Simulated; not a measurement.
One slab under several functionals: fcc Au (111), 5 layers

All-electron LAPW, scalar-relativistic, no spin–orbit coupling; no spin polarisation. Each functional has its own bulk lattice constant and relaxed 1×1 slab, with 16 to 20 Å of vacuum and a dipole correction.

| functional | area (Å²) | γ (J/m²) | Φ (eV) | Δd12 (%) |
| --- | --- | --- | --- | --- |
| LDA | 7.10 | 1.15 | 5.49 | 0.6 |
| PBEsol | 7.22 | 1.01 | ? | 0.5 |
| PBE | 7.49 | ? | 5.09 | 1.1 |
| r²SCAN | 7.37 | 0.88 | 5.12 | 1.1 |

Q: Fill in "γ (J/m²)" for the row "PBE".

A: 0.72.

Q: What belongs in the row "PBEsol", column "Φ (eV)"?

A: 5.32.

Timing: 12 timed runs behind this needed 23 s to 5.9 min of wall time each (median 2 min), on 2 threads of various AMD EPYC, Arm Neoverse and Intel Xeon processors. Shared hosts; development build.
